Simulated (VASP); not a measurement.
Input of a VASP 6.6.1 run:

File INCAR:

```
SYSTEM = SrCl3O
PREC = Accurate
ENCUT = 520
EDIFF = 1E-6
ISMEAR = 0
SIGMA = 0.1
LREAL = .False.
LASPH = .True.
NELM = 150
ALGO = Fast
ISIF = 2
LWAVE = .False.
LCHARG = .False.
ISPIN = 2
MAGMOM = 0 0 0 0 1
LORBIT = 11
GGA = PE
NBANDS = 30
```

File KPOINTS:

```
regular mesh
0
Gamma
  4 4 4
  0 0 0
```

The input POSCAR:

```
SrCl3O
1.0
    4.8945980700      0.0000000000      0.0000000000
    0.0000000000      4.8945980700      0.0000000000
    0.0000000000      0.0000000000      4.8945980700
Sr Cl O
1 3 1
Direct
    0.0000000000      0.0000000000      0.0000000000
    0.5000000000      0.5000000000      0.0000000000
    0.0000000000      0.5000000000      0.5000000000
    0.5000000000      0.0000000000      0.5000000000
    0.5000000000      0.5000000000      0.5000000000
```

Potentials or basis: VASP PAW PBE potentials, release 64 (Sr_sv, Cl, O).

Command:

```sh
$ cat potpaw_PBE.64/Sr_sv/POTCAR potpaw_PBE.64/Cl/POTCAR potpaw_PBE.64/O/POTCAR > POTCAR
$ mpirun -np 1 vasp_std > vasp.out
```

(1) Predict the pressure.

(2) Predict the net moment.

## Answers

(1) -3.5 GPa.

(2) 1.50 μB per cell.

The PBE single point behind this (5 atoms in its input) took 81 s on one MPI rank of Intel Xeon Platinum 8488C (Sapphire Rapids). The host was shared, so the time is rough.
